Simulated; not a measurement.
Zone-centre phonons of Nb2SbN: input and output

The calculation used DFT PBE, scalar-relativistic, plane waves, PAW.

It can be run as:
```bash
dft run input.yaml --threads 1 --pin off --backend cpu --events-out ev --progress --plain --runs-dir out  # memory cap (--max-ram) not shown
```

Input (bare energies are in eV):
```yaml
crystal:
  lattice:
    - [3.2537828524, 0.0, 0.0]
    - [-1.6268914262, 2.8178586086, 0.0]
    - [0.0, 0.0, 6.928420106]
  atoms:
    - { symbol: Nb, position: [0.3333333333, 0.6666666667, 0.161785813] }
    - { symbol: Nb, position: [0.6666666667, 0.3333333333, 0.838214187] }
    - { symbol: Sb, position: [0.0, 0.0, 0.5] }
    - { symbol: "N", position: [0.0, 0.0, 0.0] }
basis:
  ecutwfc: 420
kpoints:
  mp_grid: { grid: [15, 15, 6] }
hamiltonian:
  xc: pbe
scf:
  occupations: { method: fermi_dirac, width: 0.15 }
output:
  eigenvalues: true
phonons:
  method: dfpt
  eigenvectors: true
```

Results section of the output:
```
--- Phonons (Γ-DFPT): 6 representative perturbations + reference, on 368 of 1350 k-points (Σ response iterations 19) ---
  k mesh reduced under 2 symmetry operations, with k and −k counted as one. Each operation leaves every solved perturbation unchanged. A smaller set is not used because it would not reduce the number of displacements ...
  ASR residual: 1.301e-3 → 0.000e0 eV/Å²; symmetrization residual: 9.002e-6 eV/Å²
  ASR residual per site (eV/Å²): 1.30e-3 1.30e-3 2.32e-5 2.30e-4
  Γ frequencies (cm⁻¹): 0.00 0.00 0.00 74.93 74.93 146.94 146.94 162.71 231.68 442.90 477.95 477.95
  non-analytic LO–TO correction: not included (Born effective charges unavailable; polar crystals: no LO–TO splitting at Γ)
```

The cell was built by swapping an element in a database structure (itself possibly hypothetical) and relaxing; it need not be the stable form of this composition. In a metal, frequencies and elastic constants depend on the k mesh and the smearing, soft modes and shear constants most.

Run time: the PBE phonon run behind this took 7.5 min of wall time on one thread (processor not recorded). The program was a development build.
